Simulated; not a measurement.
## Is this LiSi₄ structure a true minimum?

The structure comes from a generated guess, relaxed at this level; another structure or a mixture of phases may lie lower.

Method: DFT PBE, scalar-relativistic, plane waves, PAW. Plane waves to 420 eV, a k mesh through Γ of 8×8×10 on the computed 5-atom cell and Gaussian smearing (0.10 eV); no spin polarisation.

The cell below (5 atoms, space group C2/m (No. 12)) is relaxed within its symmetry.

```
Li Si
1.0
     4.07466   -3.09279   -0.00214
     4.07466    3.09279   -0.00214
    -1.41258    0.00000    3.50756
Li Si
1 4
Direct
  0.00000 0.00000 0.50000
  0.85927 0.47449 0.18192
  0.14073 0.52551 0.81808
  0.52551 0.14073 0.81808
  0.47449 0.85927 0.18192
```

For the test a repeat of it with 10 atoms (edges 5.12, 5.12, 7.56 Å) was strained at random (σ = 1.5 % a component), the atoms were moved at random (σ = 0.05 Å), and all was relaxed again on a coarse 4×4×4 mesh (in the run’s order of axes) with 0.20 eV smearing, with no symmetry imposed.

The cell is a metal run without spin; a magnetic state may lie lower.

Problem. Is the structure stable against such a distortion?

Solution. It returns, within 1 meV/atom of the unmoved cell on that mesh and with the same symmetry when read at 0.1 Å. No instability shows in this cell; modes of other wave vectors, which need another repeat, aren't tested.

Wall time of the runs, where recorded: PBE single point (10 atoms), 5.5 s; PBE cell relaxation (2 runs, 5 to 10 atoms), 55 to 90 s each. They ran on one thread of Arm Neoverse V2. Launch command: `dft run input.yaml --threads 1 --pin off --max-ram 2560MiB --backend cpu --events-out ev --progress --plain --runs-dir out`. Each time covers all that its run computed. The hosts were shared with other jobs. The program was a development build.
